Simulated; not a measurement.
SrHg in the CsCl-type structure

Method: PBEsol, scalar-relativistic; no spin polarisation; PAW, 420 eV, Γ-centred 8×8×8 mesh, 0.05 eV Gaussian smearing; PAW files: the program's generated set soft_2.

```
CELL_PARAMETERS angstrom
3.91385 0.00000 0.00000
0.00000 3.91385 0.00000
0.00000 0.00000 3.91385
ATOMIC_POSITIONS crystal
Sr 0.00000 0.00000 0.00000
Hg 0.50000 0.50000 0.50000
```

The start was a prototype's sites filled with these elements; the Crystallography Open Database holds the compound in this structure.

The cell is relaxed to zero pressure at this level.

The cell has space group Pm-3m (read at 0.01 Å). In it the stress is 0.01, 0.01, 0.01, 0.00, 0.00, 0.00 GPa and the largest force component 0.000 eV/Å. Each change below starts from this cell, without further relaxation. Stress is in GPa, positive in compression, in the order xx, yy, zz, yz, xz, xy; energies are counted from the cell above and are free energies with the smearing's entropy, which match forces and stress in a metal.

One atom was moved along a Cartesian axis, and these forces appeared. Which atom, and about how far?
```
atom  Fx (eV/Å)      Fy     Fz
 Sr1      0.000  -0.366  0.000
 Hg2      0.000   0.366  0.000
```

Atom 1 (Sr) is moved by 0.20 Å along y; the energy changes by 36.4 meV per cell. Moving the other atom the opposite way is the same thing.

A single strain component, atoms carried along, gave the stress 0.01, 0.02, 0.01, 0.00, 0.20, 0.00. Which component, and about how large?

An engineering strain of -1 % in xz; the energy changes by 0.4 meV per cell.

Spin–orbit coupling, which matters for such heavy elements, is left out.

Timing: 3 timed runs behind this (PBEsol single point; inputs of 2 atoms) took 3.1 to 5.4 s of wall time each, on 4 threads (processor not recorded). The program was a development build.
